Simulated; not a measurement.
## Relaxing an invented Bi₂Pb₃ structure

The calculation used DFT PBE, scalar-relativistic, plane waves, PAW. Cutoff 420 eV, Gaussian smearing, Γ-centred meshes. Cell and atoms relax first on a coarse mesh, the cell is then made exact in the group found at 0.06 to 0.08 Å, and last on a converged mesh; the steps can't lower the symmetry of their start. No spin polarisation.

Recipe of this trial structure of Bi₂Pb₃: random cell by space group and Wyckoff sites (P-6m2, No. 187). The dimensions are guesses.

```cif
data_structure
_symmetry_space_group_name_H-M 'P-6m2'
_symmetry_Int_Tables_number 187
_cell_length_a 4.9865
_cell_length_b 4.9865
_cell_length_c 8.7730
_cell_angle_alpha 90.000
_cell_angle_beta 90.000
_cell_angle_gamma 120.000
_cell_volume 188.92
loop_
_atom_site_label
_atom_site_type_symbol
_atom_site_symmetry_multiplicity
_atom_site_Wyckoff_symbol
_atom_site_fract_x
_atom_site_fract_y
_atom_site_fract_z
_atom_site_occupancy
Bi1 Bi 2 g 0.00000 0.00000 0.84511 1
Pb1 Pb 2 i 0.66667 0.33333 0.83327 1
Pb2 Pb 1 b 0.00000 0.00000 0.50000 1
```

Energies over the elements count from the elements' standard structures at the same level, with no fitted energy shifts.

Question: Which structure results?

Answer: The symmetry stays P-6m2 (No. 187). The volume per atom grows by 8.3 %, from 37.8 to 40.9 Å³. The shortest distance goes from 2.72 Å (Bi–Bi) to 3.15 Å (Bi–Bi). The ratio c/a of the conventional cell changes by a factor of 1.21. The end is written in a standard setting, so origin, axes and order of atoms can differ from the start's. Conventional cell: a = 4.801 Å, c = 10.251 Å. Around Bi lie 1 Bi at 3.15 Å, 3 Pb at 3.16 Å and 1 Pb at 3.55 Å; around Pb on a site of symmetry 3m lie 3 Bi at 3.16 Å and 3 Pb at 3.44 Å; Pb on a site of symmetry -6m2 is surrounded by 6 Pb at 3.44 Å and 2 Bi at 3.55 Å.

```cif
data_structure
_symmetry_space_group_name_H-M 'P-6m2'
_symmetry_Int_Tables_number 187
_cell_length_a 4.8013
_cell_length_b 4.8013
_cell_length_c 10.2511
_cell_angle_alpha 90.000
_cell_angle_beta 90.000
_cell_angle_gamma 120.000
_cell_volume 204.65
loop_
_atom_site_label
_atom_site_type_symbol
_atom_site_symmetry_multiplicity
_atom_site_Wyckoff_symbol
_atom_site_fract_x
_atom_site_fract_y
_atom_site_fract_z
_atom_site_occupancy
Bi1 Bi 2 g 0.00000 0.00000 0.84634 1
Pb1 Pb 2 i 0.66667 0.33333 0.69830 1
Pb2 Pb 1 b 0.00000 0.00000 0.50000 1
```

Question: Give its energy and gap.

Answer:

| Quantity | Value |
| --- | --- |
| Formation energy | +0.16 eV/atom |
| Gap on the 6×6×4 mesh of the 5-atom cell | 0 eV (a metal) |

A positive value: parting into the elements would lower its energy.

The last run used Gaussian smearing of 0.10 eV. These runs have no spin–orbit coupling, which can matter for Bi and Pb. A structure relaxed within its symmetry needn't be a true minimum. Another cell of the same search, in P-1, lies 96 meV/atom lower, so this cell isn't the stable form at this level.

Run times: 3 of the runs behind this (PBE cell relaxation; inputs of 5 atoms) took 50 s to 4.4 min of wall time each, on one thread of Intel Xeon Platinum 8375C (Ice Lake). Launch command: `dft run input.yaml --threads 1 --pin off --max-ram 2560MiB --backend cpu --events-out ev --progress --plain --runs-dir out`. The hosts were shared with other jobs. The program was a development build.
